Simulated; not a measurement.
**Two states of CrCdF₆**

```
Cd Cr F
1.0
     5.17608    0.00000    0.00000
     2.62906    4.65481    0.00000
     0.00000    0.00000   13.13630
Cd Cr F
1 1 6
Direct
  0.18464 0.23718 0.30925
  0.84320 0.89045 0.13190
  0.15951 0.58199 0.05226
  0.85997 0.21020 0.05365
  0.56233 0.88599 0.04987
  0.59020 0.18672 0.21087
  0.87365 0.56685 0.20903
  0.13607 0.88038 0.21378
```

The numbers come from plane-wave PAW DFT: r2SCAN, with U_eff = 6.54 eV on Cr d (atomic projectors), 500 eV, 4×4×1 Γ-centred k points, fermi-dirac occupations (width 0.1 eV). Nothing was relaxed.

State A: no moments (no spin polarisation). State B: Cr2 up, F3 down, F4 down (collinear spin).

Problem. Compare the two self-consistent states.

Solution. State B is lower by 299.8 meV an atom at zero smearing.

```tsv
state	free energy (meV/atom)	largest moment in a small sphere (μB)	net moment (μB/cell)	gap on mesh (eV)	pressure (GPa)	largest force (eV/Å)
A	299.6	0.00	0.00	0.06 (under the smearing)	-3.4	7.00
B	0.0	2.19	2.00	0.05 (under the smearing)	-1.3	5.50
```

Origin: a slab in vacuum, so it need not be a known compound. Caveats: the exchange-correlation potential is rough where the density is thin; another magnetic order, which this cell may not hold, can open a gap; the k mesh is coarse if the cell is a metal; atoms or cell far from equilibrium; stress is the mean over slab and vacuum.

Time and hardware: of two timed runs behind this (inputs of 8 atoms), the shorter took 95 s of wall time and the longer 2.3 min, on one thread (processor not recorded). The program was a development build.
